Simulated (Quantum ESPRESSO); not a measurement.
# GaP (F-43m): tuning a phonon run for speed, part 2 of 6

Wanted: the cheapest sound settings for the phonons of GaP (F-43m).

Quantum ESPRESSO 7.5; DFT LDA, scalar-relativistic, plane waves, PseudoDojo norm-conserving pseudopotentials.

So far, gap on the k-mesh (eV): step 2 (a first look) 1.50; step 3 (relaxation) 1.44. The relaxed cell has a = 5.387 Å (conventional setting).

### 6. Linear response at Γ, 32 ranks, 16 pools

Input file ph.in:

```
phonons
 &inputph
    prefix='x',
    outdir='./tmp',
    fildyn='s.dyn',
    tr2_ph=1.0d-18,
    epsil=.true.,
 /
0.000000000000 0.000000000000 0.000000000000
```

Started as:

```
OMP_NUM_THREADS=1 mpirun -n 32 ph.x -nk 16 -in ph.in > ph.out
```

Output:

```text
[banners, grids, parts of the stress and lines that vanish by symmetry left out]
[banner, memory and clock lines left out]
Program PHONON v.7.5

     ./tmp/x.save/

     IMPORTANT: XC functional enforced from input :
     Exchange-correlation= PW
                           (   1   4   0   0   0   0   0)
     Any further DFT definition will be discarded
     Please, verify this is what you really want

     Reading collected, re-writing distributed wavefunctions in ./tmp/

     Number and degeneracy of irreps per q-point
       N         xq(1)         xq(2)         xq(3)   N irreps
       1   0.000000000   0.000000000   0.000000000       2
        3   3

     Calculation of q =    0.0000000   0.0000000   0.0000000

     phonons

     bravais-lattice index     =            2
     lattice parameter (alat)  =      10.1808  a.u.
     unit-cell volume          =     263.8088 (a.u.)^3
     number of atoms/cell      =            2
     number of atomic types    =            2
     kinetic-energy cut-off    =      80.0000  Ry
     charge density cut-off    =     320.0000  Ry
     convergence threshold     =      1.0E-18
     beta                      =       0.7000
     number of iterations used =            4
     Exchange-correlation= PW
                           (   1   4   0   0   0   0   0)

     celldm(1)=   10.18083  celldm(2)=    0.00000  celldm(3)=    0.00000
     celldm(4)=    0.00000  celldm(5)=    0.00000  celldm(6)=    0.00000

     crystal axes: (cart. coord. in units of alat)
               a(1) = ( -0.5000  0.0000  0.5000 )
               a(2) = (  0.0000  0.5000  0.5000 )
               a(3) = ( -0.5000  0.5000  0.0000 )

     reciprocal axes: (cart. coord. in units 2 pi/alat)
               b(1) = ( -1.0000 -1.0000  1.0000 )
               b(2) = (  1.0000  1.0000  1.0000 )
               b(3) = ( -1.0000  1.0000 -1.0000 )

     Atoms inside the unit cell:

     Cartesian axes

     site n.  atom      mass           positions (alat units)
        1  Ga     69.7230   tau(    1) = (    0.00000    0.00000    0.00000  )
        2  P      30.9738   tau(    2) = (   -0.25000    0.25000    0.25000  )

     Computing dynamical matrix for
                    q = (   0.0000000   0.0000000   0.0000000 )

     25 Sym.Ops. (with q -> -q+G )

     G cutoff =  840.1492  (  12802 G-vectors)     FFT grid: ( 45, 45, 45)
     number of k points=    29
                       cart. coord. in units 2pi/alat
        k(    1) = (   0.0000000   0.0000000   0.0000000), wk =   0.0039062
        k(    2) = (  -0.1250000   0.1250000  -0.1250000), wk =   0.0312500
        k(    3) = (  -0.2500000   0.2500000  -0.2500000), wk =   0.0312500
        [... further k-points left out ...]

     PseudoPot. # 1 for Ga read from file:
     ./pseudo/Ga.upf
     Pseudo is Norm-conserving + core correction, Zval = 13.0
     Using radial grid of 1858 points,  6 beta functions with:
                l(1) =   0
                l(2) =   0
                l(3) =   1
                l(4) =   1
                l(5) =   2
                l(6) =   2

     PseudoPot. # 2 for P  read from file:
     ./pseudo/P.upf
     Pseudo is Norm-conserving + core correction, Zval =  5.0
     Using radial grid of 1298 points,  6 beta functions with:
                l(1) =   0
                l(2) =   0
                l(3) =   1
                l(4) =   1
                l(5) =   2
                l(6) =   2

     Mode symmetry, T_d (-43m)  point group:

     Electric field:
     Dielectric constant
     Born effective charges as d Force / d E

     Atomic displacements:
     There are    2 irreducible representations

     Representation     1      3 modes -  To be done

     Representation     2      3 modes -  To be done

     Alpha used in Ewald sum =   2.8000

     Electric Fields Calculation

      iter #   1   av.it.:   8.6
      thresh= 1.000E-02 alpha_mix =  0.700 |ddv_scf|^2 =  7.733E-08

      iter #   2   av.it.:  16.6
      thresh= 2.781E-05 alpha_mix =  0.700 |ddv_scf|^2 =  5.682E-09

      iter #   3   av.it.:  16.5
      thresh= 7.538E-06 alpha_mix =  0.700 |ddv_scf|^2 =  4.870E-11

      iter #   4   av.it.:  17.5
      thresh= 6.978E-07 alpha_mix =  0.700 |ddv_scf|^2 =  4.319E-12

      iter #   5   av.it.:  17.2
      thresh= 2.078E-07 alpha_mix =  0.700 |ddv_scf|^2 =  1.432E-13

      iter #   6   av.it.:  15.9
      thresh= 3.784E-08 alpha_mix =  0.700 |ddv_scf|^2 =  2.678E-15

      iter #   7   av.it.:  16.7
      thresh= 5.175E-09 alpha_mix =  0.700 |ddv_scf|^2 =  7.301E-17

      iter #   8   av.it.:  17.4
      thresh= 8.545E-10 alpha_mix =  0.700 |ddv_scf|^2 =  8.684E-20

     End of electric fields calculation

          Dielectric constant in cartesian axis

          (      11.587916466      -0.000000000      -0.000000000 )
          (       0.000000000      11.587916466      -0.000000000 )
          (      -0.000000000      -0.000000000      11.587916466 )

          Effective charges (d Force / dE) in cartesian axis without acoustic sum rule applied (asr)

           atom    1  Ga    Mean Z*:        2.04106
      Ex  (        2.04106       -0.00000       -0.00000 )
      Ey  (       -0.00000        2.04106        0.00000 )
      Ez  (       -0.00000        0.00000        2.04106 )
           atom    2  P     Mean Z*:       -2.16062
      Ex  (       -2.16062        0.00000        0.00000 )
      Ey  (        0.00000       -2.16062        0.00000 )
      Ez  (        0.00000        0.00000       -2.16062 )

          Effective charges Sum: Mean:       -0.11956
             -0.11956       -0.00000       -0.00000
              0.00000       -0.11956        0.00000
             -0.00000        0.00000       -0.11956

          Effective charges (d Force / dE) in cartesian axis with asr applied:
           atom    1  Ga    Mean Z*:        2.10084
      E*x (        2.10084       -0.00000       -0.00000 )
      E*y (       -0.00000        2.10084        0.00000 )
      E*z (       -0.00000        0.00000        2.10084 )
           atom    2  P     Mean Z*:       -2.10084
      E*x (       -2.10084        0.00000        0.00000 )
      E*y (        0.00000       -2.10084       -0.00000 )
      E*z (        0.00000       -0.00000       -2.10084 )

     Representation #   1 modes #   1   2   3

     Self-consistent Calculation

      iter #   1   av.it.:   7.8
      thresh= 1.000E-02 alpha_mix =  0.700 |ddv_scf|^2 =  4.401E-08

      iter #   2   av.it.:  16.7
      thresh= 2.098E-05 alpha_mix =  0.700 |ddv_scf|^2 =  3.583E-09

      iter #   3   av.it.:  16.8
      thresh= 5.986E-06 alpha_mix =  0.700 |ddv_scf|^2 =  5.788E-11

      iter #   4   av.it.:  17.3
      thresh= 7.608E-07 alpha_mix =  0.700 |ddv_scf|^2 =  6.441E-12

      iter #   5   av.it.:  17.2
      thresh= 2.538E-07 alpha_mix =  0.700 |ddv_scf|^2 =  2.350E-14

      iter #   6   av.it.:  16.8
      thresh= 1.533E-08 alpha_mix =  0.700 |ddv_scf|^2 =  1.672E-16

[...]
End of self-consistent calculation

     Convergence has been achieved

     Representation #   2 modes #   4   5   6

     Self-consistent Calculation

[...]
iter #   3   av.it.:  17.6
      thresh= 8.491E-05 alpha_mix =  0.700 |ddv_scf|^2 =  6.423E-10

      iter #   4   av.it.:  17.6
      thresh= 2.534E-06 alpha_mix =  0.700 |ddv_scf|^2 =  1.465E-11

      iter #   5   av.it.:  17.2
      thresh= 3.828E-07 alpha_mix =  0.700 |ddv_scf|^2 =  1.917E-13

      iter #   6   av.it.:  17.1
      thresh= 4.378E-08 alpha_mix =  0.700 |ddv_scf|^2 =  4.817E-15

      iter #   7   av.it.:  16.6
      thresh= 6.940E-09 alpha_mix =  0.700 |ddv_scf|^2 =  1.563E-16

      iter #   8   av.it.:  17.4
      thresh= 1.250E-09 alpha_mix =  0.700 |ddv_scf|^2 =  2.613E-18

      iter #   9   av.it.:  17.0
      thresh= 1.617E-10 alpha_mix =  0.700 |ddv_scf|^2 =  5.032E-20

     End of self-consistent calculation

     Convergence has been achieved

     Number of q in the star =    1
     List of q in the star:
          1   0.000000000   0.000000000   0.000000000

          Dielectric constant in cartesian axis

          (      11.587916466      -0.000000000      -0.000000000 )
          (       0.000000000      11.587916466      -0.000000000 )
          (      -0.000000000      -0.000000000      11.587916466 )

          Effective charges (d Force / dE) in cartesian axis without acoustic sum rule applied (asr)

           atom    1  Ga    Mean Z*:        2.04106
      Ex  (        2.04106       -0.00000       -0.00000 )
      Ey  (       -0.00000        2.04106        0.00000 )
      Ez  (       -0.00000        0.00000        2.04106 )
           atom    2  P     Mean Z*:       -2.16062
      Ex  (       -2.16062        0.00000        0.00000 )
      Ey  (        0.00000       -2.16062        0.00000 )
      Ez  (        0.00000        0.00000       -2.16062 )

          Effective charges Sum: Mean:       -0.11956
             -0.11956       -0.00000       -0.00000
              0.00000       -0.11956        0.00000
             -0.00000        0.00000       -0.11956

          Effective charges (d Force / dE) in cartesian axis with asr applied:
           atom    1  Ga    Mean Z*:        2.10084
      E*x (        2.10084       -0.00000       -0.00000 )
      E*y (       -0.00000        2.10084        0.00000 )
      E*z (       -0.00000        0.00000        2.10084 )
           atom    2  P     Mean Z*:       -2.10084
      E*x (       -2.10084        0.00000        0.00000 )
      E*y (        0.00000       -2.10084       -0.00000 )
      E*z (        0.00000       -0.00000       -2.10084 )

     Diagonalizing the dynamical matrix

     q = (    0.000000000   0.000000000   0.000000000 )

 **************************************************************************
     freq (    1) =       0.037737 [THz] =       1.258763 [cm-1]
     freq (    2) =       0.037737 [THz] =       1.258763 [cm-1]
     freq (    3) =       0.037737 [THz] =       1.258763 [cm-1]
     freq (    4) =      10.949754 [THz] =     365.244490 [cm-1]
     freq (    5) =      10.949754 [THz] =     365.244490 [cm-1]
     freq (    6) =      10.949754 [THz] =     365.244490 [cm-1]
 **************************************************************************

     Mode symmetry, T_d (-43m)  point group:

     freq (   1-   3) =          1.3  [cm-1]   --> T_2  G_15 P_4   I+R
     freq (   4-   6) =        365.2  [cm-1]   --> T_2  G_15 P_4   I+R
```

Wall time 59 s (32 MPI ranks of Arm Neoverse N1, host not shared); 32 min of CPU time.

Numbers from this step:

- miss of the charge sum rule: 0.1196 e
- largest acoustic frequency at the zone centre before the sum rule: 1.26 cm⁻¹
- highest optical zone-centre mode (no LO-TO term): 365.2 cm⁻¹
- lowest optical zone-centre mode: 365.2 cm⁻¹
- mean high-frequency dielectric constant: 11.59
- largest Born charge in size (third of the trace): 2.161 e

Optical modes; normalised displacements of the dynamical-matrix file. The modes at Γ (shares of kinetic energy by element, %):

| mode | frequency (cm⁻¹) | symmetry | Ga % | P % |
| --- | --- | --- | --- | --- |
| 1 | 365.2 | T2 | 31 | 69 |
| 2 | 365.2 | T2 | 31 | 69 |
| 3 | 365.2 | T2 | 31 | 69 |

Displacements in mode 3 (365.2 cm⁻¹), the largest set to 1:
```
Ga1 -0.43 -0.20 -0.44
P2   0.97  0.46  1.00
```

Born charge (rows field, columns displacement), before the sum rule (e), principal values of the symmetric part by kind of site:

| atom | atoms with these values | low | middle | high | mean |
| --- | --- | --- | --- | --- | --- |
| Ga1 | 1 | 2.04 | 2.04 | 2.04 | 2.04 |
| P2 | 1 | -2.16 | -2.16 | -2.16 | -2.16 |

In full for Ga1:

```
2.04 0.00 0.00
0.00 2.04 0.00
0.00 0.00 2.04
```

High-frequency dielectric tensor:

```
11.59  0.00  0.00
 0.00 11.59  0.00
 0.00  0.00 11.59
```

The highest optical mode without the LO-TO term lies at 365.2 cm⁻¹; 25 response iterations.

### 7. Ground state, 32 ranks, 1 pool

Input file scf.in:

```
 &control
    calculation='scf',
    prefix='x',
    outdir='./tmp',
    pseudo_dir='./pseudo',
    tprnfor=.true.,
    tstress=.true.,
 /
 &system
    ibrav=2,
    celldm(1)=10.18082769,
    nat=2,
    ntyp=2,
    ecutwfc=80.0,
    occupations='fixed',
    nbnd=11,
 /
 &electrons
    conv_thr=1.0d-12,
    mixing_beta=0.7,
    electron_maxstep=100,
 /
ATOMIC_SPECIES
 Ga     69.7230  Ga.upf
 P      30.9738  P.upf
ATOMIC_POSITIONS crystal
 Ga     0.000000000   0.000000000   0.000000000
 P      0.250000000   0.250000000   0.250000000
K_POINTS automatic
 8 8 8 0 0 0
```

Started as:

```
OMP_NUM_THREADS=1 mpirun -n 32 pw.x -nk 1 -in scf.in > scf.out
```

Output:

```text
[banners, grids, parts of the stress and lines that vanish by symmetry left out]
[banner, memory and clock lines left out]
Program PWSCF v.7.5

[...]
kinetic-energy cutoff     =      80.0000  Ry
     charge density cutoff     =     320.0000  Ry
     scf convergence threshold =      1.0E-12
[...]
Exchange-correlation= SLA  PW   NOGX NOGC
                           (   1   4   0   0   0   0   0)
[...]
24 Sym. Ops. (no inversion) found
[...]
number of k points=    29
[...]
End of self-consistent calculation
[...]
highest occupied, lowest unoccupied level (ev):     7.8252    9.2629
!    total energy              =    -166.69867242 Ry
[...]
convergence has been achieved in  10 iterations
[...]
atom    1 type  1   force =     0.00000000   -0.00000000   -0.00000000
     atom    2 type  2   force =    -0.00000000    0.00000000    0.00000000
     Total force =     0.000000     Total SCF correction =     0.000000
[...]
total   stress  (Ry/bohr**3)                   (kbar)     P=       -0.29
[...]
XML data file, charge density, pseudopotentials, collected wavefunctions
```

It took 4.7 s on 32 MPI ranks; 2.4 min of CPU time.

### 8. Zone-centre response, 32 ranks, 1 pool

It starts from a fresh copy of the ground state of step 7.

ph.in is that of step 6.

Started as:

```
OMP_NUM_THREADS=1 mpirun -n 32 ph.x -nk 1 -in ph.in > ph.out
```

Output:

```text
[banners, grids, parts of the stress and lines that vanish by symmetry left out]
[banner, memory and clock lines left out]
Program PHONON v.7.5

[...]
Exchange-correlation= PW
                           (   1   4   0   0   0   0   0)
[...]
kinetic-energy cut-off    =      80.0000  Ry
     charge density cut-off    =     320.0000  Ry
     convergence threshold     =      1.0E-18
[...]
Exchange-correlation= PW
                           (   1   4   0   0   0   0   0)
[...]
q = (   0.0000000   0.0000000   0.0000000 )
     25 Sym.Ops. (with q -> -q+G )
     G cutoff =  840.1492  (    802 G-vectors)     FFT grid: ( 45, 45, 45)
     number of k points=    29
[...]
Mode symmetry, T_d (-43m)  point group:
[...]
Dielectric constant
[...]
End of electric fields calculation
          Dielectric constant in cartesian axis
          (      11.587908756       0.000000000      -0.000000000 )
[...]
Ey  (        0.00000        2.04106       -0.00000 )
      Ez  (       -0.00000       -0.00000        2.04106 )
           atom    2  P     Mean Z*:       -2.16062
      Ex  (       -2.16062        0.00000        0.00000 )
      Ey  (        0.00000       -2.16062       -0.00000 )
      Ez  (        0.00000        0.00000       -2.16062 )
          Effective charges Sum: Mean:       -0.11956
[...]
Effective charges (d Force / dE) in cartesian axis with asr applied:
           atom    1  Ga    Mean Z*:        2.10084
[...]
atom    2  P     Mean Z*:       -2.10084
[...]
q = (    0.000000000   0.000000000   0.000000000 )
[...]
freq (    1) =       0.028548 [THz] =       0.952246 [cm-1]
     freq (    2) =       0.028548 [THz] =       0.952246 [cm-1]
     freq (    3) =       0.028548 [THz] =       0.952246 [cm-1]
     freq (    4) =      10.949750 [THz] =     365.244331 [cm-1]
     freq (    5) =      10.949750 [THz] =     365.244331 [cm-1]
     freq (    6) =      10.949750 [THz] =     365.244331 [cm-1]
[...]
Mode symmetry, T_d (-43m)  point group:
     freq (   1-   3) =          1.0  [cm-1]   --> T_2  G_15 P_4   I+R
     freq (   4-   6) =        365.2  [cm-1]   --> T_2  G_15 P_4   I+R
```

Wall time 2 min (32 MPI ranks); 63 min of CPU time.

The highest optical mode without the LO-TO term lies at 365.2 cm⁻¹, +0.0 from the run before; 25 response iterations.

### 9. Self-consistent run for the response, 16 ranks, 16 pools

scf.in is that of step 7.

Started as:

```
OMP_NUM_THREADS=1 mpirun -n 16 pw.x -nk 16 -in scf.in > scf.out
```

Output:

```text
[banners, grids, parts of the stress and lines that vanish by symmetry left out]
[banner, memory and clock lines left out]
Program PWSCF v.7.5

[...]
kinetic-energy cutoff     =      80.0000  Ry
     charge density cutoff     =     320.0000  Ry
     scf convergence threshold =      1.0E-12
[...]
Exchange-correlation= SLA  PW   NOGX NOGC
                           (   1   4   0   0   0   0   0)
[...]
24 Sym. Ops. (no inversion) found
[...]
number of k points=    29
[...]
End of self-consistent calculation
[...]
highest occupied, lowest unoccupied level (ev):     7.8252    9.2629
!    total energy              =    -166.69867242 Ry
[...]
convergence has been achieved in  11 iterations
[...]
atom    1 type  1   force =     0.00000000    0.00000000    0.00000000
     atom    2 type  2   force =     0.00000000    0.00000000    0.00000000
     Total force =     0.000000     Total SCF correction =     0.000000
[...]
total   stress  (Ry/bohr**3)                   (kbar)     P=       -0.29
[...]
XML data file, charge density, pseudopotentials, collected wavefunctions
```

The job ended after 5.1 s (16 MPI ranks; 80 s of CPU time).

### 10. Linear response at Γ, 16 ranks, 16 pools

It starts from a fresh copy of the ground state of step 9.

ph.in is that of step 8.

Started as:

```
OMP_NUM_THREADS=1 mpirun -n 16 ph.x -nk 16 -in ph.in > ph.out
```

Output:

```text
[banners, grids, parts of the stress and lines that vanish by symmetry left out]
[banner, memory and clock lines left out]
Program PHONON v.7.5

[...]
Exchange-correlation= PW
                           (   1   4   0   0   0   0   0)
[...]
kinetic-energy cut-off    =      80.0000  Ry
     charge density cut-off    =     320.0000  Ry
     convergence threshold     =      1.0E-18
[...]
Exchange-correlation= PW
                           (   1   4   0   0   0   0   0)
[...]
q = (   0.0000000   0.0000000   0.0000000 )
     25 Sym.Ops. (with q -> -q+G )
     G cutoff =  840.1492  (  25605 G-vectors)     FFT grid: ( 45, 45, 45)
     number of k points=    29
[...]
Mode symmetry, T_d (-43m)  point group:
[...]
Dielectric constant
[...]
End of electric fields calculation
          Dielectric constant in cartesian axis
          (      11.587913323      -0.000000000      -0.000000000 )
[...]
Ey  (       -0.00000        2.04106        0.00000 )
      Ez  (       -0.00000        0.00000        2.04106 )
           atom    2  P     Mean Z*:       -2.16062
      Ex  (       -2.16062        0.00000        0.00000 )
      Ey  (        0.00000       -2.16062       -0.00000 )
      Ez  (        0.00000       -0.00000       -2.16062 )
          Effective charges Sum: Mean:       -0.11956
[...]
Effective charges (d Force / dE) in cartesian axis with asr applied:
           atom    1  Ga    Mean Z*:        2.10084
[...]
atom    2  P     Mean Z*:       -2.10084
[...]
q = (    0.000000000   0.000000000   0.000000000 )
[...]
freq (    1) =       0.091347 [THz] =       3.047005 [cm-1]
     freq (    2) =       0.091347 [THz] =       3.047005 [cm-1]
     freq (    3) =       0.091347 [THz] =       3.047005 [cm-1]
     freq (    4) =      10.949895 [THz] =     365.249185 [cm-1]
     freq (    5) =      10.949895 [THz] =     365.249185 [cm-1]
     freq (    6) =      10.949895 [THz] =     365.249185 [cm-1]
[...]
Mode symmetry, T_d (-43m)  point group:
     freq (   1-   3) =          3.0  [cm-1]   --> T_2  G_15 P_4   I+R
     freq (   4-   6) =        365.2  [cm-1]   --> T_2  G_15 P_4   I+R
```

Wall time 1.7 min (16 MPI ranks).

The highest optical mode without the LO-TO term lies at 365.2 cm⁻¹, +0.0 from the run before; 25 response iterations.

### 11. Self-consistent run for the response, 16 ranks, 1 pool

scf.in is that of step 9.

Started as:

```
OMP_NUM_THREADS=1 mpirun -n 16 pw.x -nk 1 -in scf.in > scf.out
```

Output:

```text
[banners, grids, parts of the stress and lines that vanish by symmetry left out]
[banner, memory and clock lines left out]
Program PWSCF v.7.5

[...]
kinetic-energy cutoff     =      80.0000  Ry
     charge density cutoff     =     320.0000  Ry
     scf convergence threshold =      1.0E-12
[...]
Exchange-correlation= SLA  PW   NOGX NOGC
                           (   1   4   0   0   0   0   0)
[...]
24 Sym. Ops. (no inversion) found
[...]
number of k points=    29
[...]
End of self-consistent calculation
[...]
highest occupied, lowest unoccupied level (ev):     7.8252    9.2629
!    total energy              =    -166.69867242 Ry
[...]
convergence has been achieved in  11 iterations
[...]
atom    1 type  1   force =     0.00000000    0.00000000    0.00000000
     atom    2 type  2   force =    -0.00000000   -0.00000000   -0.00000000
     Total force =     0.000000     Total SCF correction =     0.000000
[...]
total   stress  (Ry/bohr**3)                   (kbar)     P=       -0.29
[...]
XML data file, charge density, pseudopotentials, collected wavefunctions
```

It took 5.1 s on 16 MPI ranks; 80 s of CPU time.

(Continued in part 3 of 6.)

[Host names and launcher messages were left out of these logs when they were recorded.]

[Logs are printed without paths, hosts, clocks, repeated set-up lines and the standing remarks that a program may print on its own settings, such as how far it seeks lower states.]

[Hosts, paths, dates, database ids (printed as entryN), source tags and the programs' standing remarks are cut or masked in the printed files.]
